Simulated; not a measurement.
**Two states of NiB₂F₈**

```yaml
crystal:
  lattice:
    - [6.25226, 0.00000, 0.00000]
    - [1.56917, 4.14380, 0.00000]
    - [0.00000, 0.00000, 14.76463]
  atoms:
    - { symbol: Ni, position: [0.77623, 0.08468, 0.20906] }
    - { symbol: F, position: [0.09455, 0.12231, 0.09497] }
    - { symbol: F, position: [0.76188, 0.92834, 0.03559] }
    - { symbol: F, position: [0.37174, 0.22697, 0.14450] }
    - { symbol: F, position: [0.14864, 0.98501, 0.27849] }
    - { symbol: F, position: [0.20420, 0.48489, 0.02750] }
    - { symbol: F, position: [0.49271, 0.65339, 0.25643] }
    - { symbol: F, position: [0.67087, 0.58444, 0.09840] }
    - { symbol: F, position: [0.04857, 0.55044, 0.16166] }
    - { symbol: B, position: [0.17572, 0.36984, 0.10657] }
    - { symbol: B, position: [0.66922, 0.72218, 0.01736] }
```

Level: r2SCAN; 500 eV; 3×4×1 (shifted by 0, 0.5, 0 steps) mesh; fermi-dirac occupations (width 0.1 eV); the program, fixed geometry.

State A: Ni1 down, F5 up, F7 up (collinear spin). State B: Ni1 up, F5 up, F7 up (collinear spin).

Q: Which state is lower, and how do they differ?

A: State B is lower by 2.2 meV an atom at zero smearing.

```tsv
state	free energy (meV/atom)	largest moment in a small sphere (μB)	net moment (μB/cell)	gap on mesh (eV)	pressure (GPa)	largest force (eV/Å)
A	2.1	1.70	0.03	0.34	2.9	11.80
B	0.0	1.70	2.00	0.33	2.9	11.77
```

Origin: a slab in vacuum, so it need not be a known compound. Caveats: the exchange-correlation potential is rough where the density is thin; an odd or shifted mesh can miss the band edges, so this level's true gap may be smaller; atoms or cell far from equilibrium; gaps of Fe, Co and Ni magnets come out low on these datasets; stress is the mean over slab and vacuum.

Time and hardware: of two timed runs behind this (inputs of 11 atoms), the shorter needed 2.3 min of wall time and the longer 3.5 min, on 2 threads (processor not recorded). The program was a development build.
